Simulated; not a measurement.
# ThSi (FeB type): zero-pressure volume and bulk modulus with r²SCAN + D3(BJ)-ATM

The task here is to estimate one member of a computed series from the others.

Method: DFT r²SCAN + D3(BJ)-ATM, scalar-relativistic, plane waves, PAW.

2 further runs of the same task are left out: 1 that didn't finish, 1 set aside as unsound or not needed.

## Starting point

The structure is orthorhombic, space group Pnma (No. 62). The conventional cell has a = 7.927 Å, b = 4.129 Å, c = 5.884 Å, α = 90.00°, β = 90.00°, γ = 90.00°. Th (site symmetry m) has 7 Si at 3.04 to 3.22 Å as nearest neighbours. Around Si (site symmetry m) lie 2 Si at 2.64 Å and 7 Th at 3.04 to 3.22 Å.

As a file:

```
Th Si
1.0
     7.92684    0.00000    0.00000
     0.00000    4.12942    0.00000
     0.00000    0.00000    5.88437
Th Si
4 4
Cartesian
  6.5069 1.0324 0.7242
  2.5435 1.0324 2.2180
  1.4200 3.0971 5.1602
  5.3834 3.0971 3.6664
  -0.3102 1.0324 3.7040
  3.6532 1.0324 5.1226
  8.2370 3.0971 2.1804
  4.2736 3.0971 0.7618
```

An earlier run on this cell at PBE gave 0.97 GPa at 24.077 Å³/atom (4×6×4 mesh), no gap.

The first run:

Contents of input.yaml:

```yaml
crystal:
  lattice:
    - [7.9268355902, 0.0, 0.0]
    - [0.0, 4.1294206873, 0.0]
    - [0.0, 0.0, 5.8843672868]
  atoms:
    - { symbol: Th, position: [0.8208663192, 0.25, 0.1230701664] }
    - { symbol: Th, position: [0.3208663192, 0.25, 0.3769298336] }
    - { symbol: Th, position: [0.1791336808, 0.75, 0.8769298336] }
    - { symbol: Th, position: [0.6791336808, 0.75, 0.6230701664] }
    - { symbol: Si, position: [-0.039133456, 0.25, 0.629458222] }
    - { symbol: Si, position: [0.460866544, 0.25, 0.870541778] }
    - { symbol: Si, position: [1.039133456, 0.75, 0.370541778] }
    - { symbol: Si, position: [0.539133456, 0.75, 0.129458222] }
basis:
  ecutwfc: 500
  ecutrho_ratio: 4
kpoints:
  mp_grid: { grid: [4, 6, 4] }
hamiltonian:
  xc: r2scan
  dispersion: d3bjatm
scf:
  occupations: { method: gaussian, width: 0.05 }
output:
  forces: true
  stress: true
  eigenvalues: true
relax:
  f_tol: 0.02
  max_steps: 40
  cell: { stress_tol: 0.2, fix: [volume] }
```

Run with:

```sh
$ dft run input.yaml --threads 8 --pin off --max-ram 12288MiB --backend cpu --events-out ev --progress --plain --runs-dir out
```

Among the steps run: At the given cell; Stepping to 24.173 Å³/atom; Volume × 0.98 of the new zero; Volume × 1.02 of the new zero; Volume × 0.96 of the new zero; Volume × 1.04 of the new zero.

One of the session's tables, all rows but one given; the rest of the session is left out.

It belongs to the step «Energy and pressure against volume». 

| volume (Å³/atom) | energy (meV/atom) | pressure (GPa) |
| --- | --- | --- |
| 23.206 | 13.00 | 4.38 |
| 23.690 | 3.23 | 2.12 |
| 24.173 | 0.00 | 0.06 |
| 24.657 | ? | ? |
| 25.140 | 10.87 | -3.54 |

Q: Estimate the row for volume (Å³/atom) = 24.657 from the others.

Worked estimate for «energy (meV/atom)». A straight line through the neighbours (24.173, 0.00) and (25.140, 10.87) gives 0.00 + (10.87 − 0.00) × (24.657 − 24.173) / (25.140 − 24.173) = 5.44; a parabola fitted to 3 rows on both sides gives 2.55.

As computed: energy (meV/atom): 2.73; pressure (GPa): -1.83. In «energy (meV/atom)» the line misses by +2.71 and the parabola by -0.18.

Time and hardware: 7 of the runs behind this (inputs of 8 atoms) took 15 to 49 s of wall time each (median 34 s), on 8 threads of Arm Neoverse V1. For example: PBE fixed-volume relaxation, 49 s. The hosts were shared, and the program was a development build.
